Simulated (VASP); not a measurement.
# HfO₂: G0W0 on PBE, by k mesh and long-wave term of the screening

HfO₂, Fm-3m (no. 225), 3 atoms in the cell. PBE, GW; PAW potentials Hf_sv_GW, O_GW (PBE set).

| k mesh | Long-wave term of the screening | Quasiparticle gap on the mesh (eV) | Gap of the starting point on the mesh (eV) | Quasiparticle gap at the zone centre (eV) | Starting gap at the zone centre (eV) | Correction of the gap between the band edges on the mesh (eV) | Time (s) |
|---|---|---|---|---|---|---|---|
| 2 × 2 × 2 | perturbation theory (k.p) | 4.51 | 3.52 | 5.51 | 4.18 | 0.98 | 7.3 |
| 2 × 2 × 2 | finite differences along k (LPEAD) | 5.00 | 3.52 | 6.01 | 4.18 | 1.47 | 7.6 |
| 3 × 3 × 3 | perturbation theory (k.p) | 5.88 | 4.41 | 5.88 | 4.41 | 1.47 | 11 |
| 3 × 3 × 3 | finite differences along k (LPEAD) | 5.94 | 4.41 | 5.94 | 4.41 | 1.53 | 11 |
| 4 × 4 × 4 | perturbation theory (k.p) | 4.93 | 3.72 | 5.91 | 4.41 | 1.21 | 20 |
| 4 × 4 × 4 | finite differences along k (LPEAD) | 4.94 | 3.72 | 5.92 | 4.41 | 1.22 | 21 |

Limits: spin-orbit coupling is left out, which changes the gap somewhat with Hf; rows 1, 2, 5, 6: the gaps are those between levels on the mesh, so a band edge that lies off it isn't seen; rows 3, 4: the gaps are those between levels on the mesh, so a band edge that lies off it isn't seen; an odd mesh misses the points of the zone boundary, where band edges often lie.

## Input of the first row

INCAR.step1:
```
SYSTEM = HfO2
  ALGO = Normal
  EDIFF = 1E-8
  ENCUT = 500
  GGA = PE
  ISMEAR = 0
  LASPH = .True.
  LCHARG = .False.
  LREAL = .False.
  LWAVE = .True.
  NELM = 150
  PREC = Accurate
  SIGMA = 0.05
```

INCAR.step2, as INCAR.step1 but for:
```
- ALGO = Normal
- NELM = 150
+ ALGO = Exact
+ ISTART = 1
+ LOPTICS = .True.
+ NBANDS = 100
+ NELM = 1
```

INCAR.step3:
```
SYSTEM = HfO2
  ALGO = EVGW0
  ENCUT = 500
  ENCUTGW = 130
  GGA = PE
  ISMEAR = 0
  ISTART = 1
  LASPH = .True.
  LCHARG = .False.
  LREAL = .False.
  LWAVE = .False.
  NBANDS = 100
  NBANDSGW = 16
  NELMGW = 1
  NOMEGA = 50
  OMEGAMAX = 20
  PREC = Accurate
  PRECFOCK = Fast
  SIGMA = 0.05
```

KPOINTS:
```
k-points
0
Gamma
  2 2 2
```

POSCAR:
```
HfO2
1.0
    0.0000000000      2.5575000000      2.5575000000
    2.5575000000      0.0000000000      2.5575000000
    2.5575000000      2.5575000000      0.0000000000
Hf O
1 2
Direct
    0.0000000000      0.0000000000      0.0000000000
    0.7500000000      0.7500000000      0.7500000000
    0.2500000000      0.2500000000      0.2500000000
```

Commands (each step's output is kept before the next begins):
```
cat potpaw_PBE.64/Hf_sv_GW/POTCAR potpaw_PBE.64/O_GW/POTCAR > POTCAR
cp INCAR.step1 INCAR
mpirun -np 4 vasp_std > vasp.out
cp INCAR.step2 INCAR
mpirun -np 4 vasp_std > vasp.out
cp INCAR.step3 INCAR
mpirun -np 4 vasp_std > vasp.out
```

Changes of the last row against the first:
```
(step 1)
+ KPAR = 4
(step 2)
+ LPEAD = True
+ KPAR = 4
(step 3)
+ KPAR = 4
(KPOINTS)
-  2 2 2
+  4 4 4
```

VASP 6.6.1 took 7.3 s on 4 cores (Intel Xeon 6975P-C (Granite Rapids)), a shared host.
